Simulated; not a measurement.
Two runs on Rh

The cell was built from the bcc type and relaxed in the same program; it needn't be a known or the stable phase. The listed cell was then made from it by scaling, straining or moving an atom.

First run: DFT, r2SCAN, all-electron LAPW, scalar-relativistic.

Command: `dft run input.yaml --threads 1 --pin off --max-ram 2048MiB --backend cpu --events-out ev --progress --plain --runs-dir out` The run took 19 s on 1 thread of AMD EPYC 7R43 64-Core Processor (Zen 3), on a shared host, peak memory 0.42 GiB.

```yaml
crystal:
  lattice:
    - [-1.514478749, 1.514478749, 1.514478749]
    - [1.514478749, -1.514478749, 1.514478749]
    - [1.514478749, 1.514478749, -1.514478749]
  atoms:
    - { symbol: Rh, position: [0.0, 0.0, 0.0] }
kpoints:
  mp_grid: { grid: [16, 16, 16] }
scf:
  occupations: { method: fermi_dirac, width: 0.05 }
hamiltonian:
  xc: r2scan
  pseudopotentials: { kind: all_electron, lapw: { basis_error: 0.0005 } }
output:
  forces: true
  stress: true
  eigenvalues: true
```

Result: converged; pressure 4.19 GPa; 7 SCF iterations.

Spin polarisation is left out, and whether a magnetic state lies lower isn't shown here.

The input is then changed:

```diff
@@ -5,7 +5,7 @@
     - [1.514478749, 1.514478749, -1.514478749]
   atoms:
-    - { symbol: Rh, position: [0.0, 0.0, 0.0] }
+    - { symbol: Rh, position: [0.0, 0.0, 0.0], spin: 0.2 }
 kpoints:
-  mp_grid: { grid: [16, 16, 16] }
+  mp_grid: { grid: [16, 16, 16], shift: [0.5, 0.5, 0.5] }
 scf:
   occupations: { method: fermi_dirac, width: 0.05 }
@@ -17,3 +17,5 @@
   stress: true
   eigenvalues: true
+magnetization:
+  spin_polarized: true
```

Problem. Predict the outcome of the changed run.

Solution. It converged; pressure 7.64 GPa; moment 0.89 μB; 17 SCF iterations.
